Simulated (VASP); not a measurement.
Set up this calculation in VASP 6.6.1, as the native input.

| Property | Result |
| --- | --- |
| Task | single point |
| Functional | r2SCAN |
| Potentials or basis | VASP PAW PBE potentials, release 64 (Ag) |
| Cutoff | 520 eV |
| k mesh | 9 × 9 × 9 |
| Occupations | gaussian, width 0.1 eV |
| Spin | no spin polarisation |
| Dipole correction | no |
| Further INCAR settings | ALGO = Normal; EDIFF = 1e-06; NBANDS = 12 |

The system is Ag.

```
CELL_PARAMETERS angstrom
1.45002 0.83717 2.36769
-1.45002 0.83717 2.36769
0.00000 -1.67433 2.36769
ATOMIC_POSITIONS crystal
Ag 0.00000 0.00000 0.00000
```

The cell was built by a generator and needn't be a form met in nature.

These files were run (other wordings do the same):

POSCAR

```
Ag
1.0
    1.4500165233      0.8371674301      2.3676946423
   -1.4500165233      0.8371674301      2.3676946423
    0.0000000000     -1.6743348602      2.3676946423
Ag
1
Direct
    0.0000000000      0.0000000000      0.0000000000
```

INCAR.step1

```
SYSTEM = Ag
ALGO = Normal
EDIFF = 1E-4
ENCUT = 520
GGA = PE
ISMEAR = 0
LASPH = .TRUE.
LCHARG = .FALSE.
LREAL = .FALSE.
LWAVE = .TRUE.
NBANDS = 12
NELM = 100
PREC = Accurate
SIGMA = 0.1
```

INCAR.step2

```
SYSTEM = Ag
ALGO = Normal
EDIFF = 1E-6
ENCUT = 520
ISIF = 2
ISMEAR = 0
ISTART = 1
LASPH = .TRUE.
LCHARG = .FALSE.
LMIXTAU = .TRUE.
LREAL = .FALSE.
LWAVE = .FALSE.
METAGGA = R2SCAN
NBANDS = 12
NELM = 100
PREC = Accurate
SIGMA = 0.1
```

KPOINTS

```
k-points
0
G
  9 9 9
  0 0 0
```

Potentials or basis: VASP PAW PBE potentials, release 64 (Ag).

Launch:

```bash
$ cat potpaw_PBE.64/Ag/POTCAR > POTCAR
$ cp INCAR.step1 INCAR
$ mpirun -np 1 vasp_std > vasp.out
$ cp INCAR.step2 INCAR
$ mpirun -np 1 vasp_std > vasp.out
```

It gave:

The pressure is 0.1 GPa and the band gap on the k mesh is none (metal or under the smearing width).

Caveat: the PAW data sets were made with another functional, which shifts forces and pressure a little.

Wall time 45 s on 1 thread of AMD EPYC 9R45 96-Core Processor (Zen 5) (shared host), peak memory 0.12 GiB.
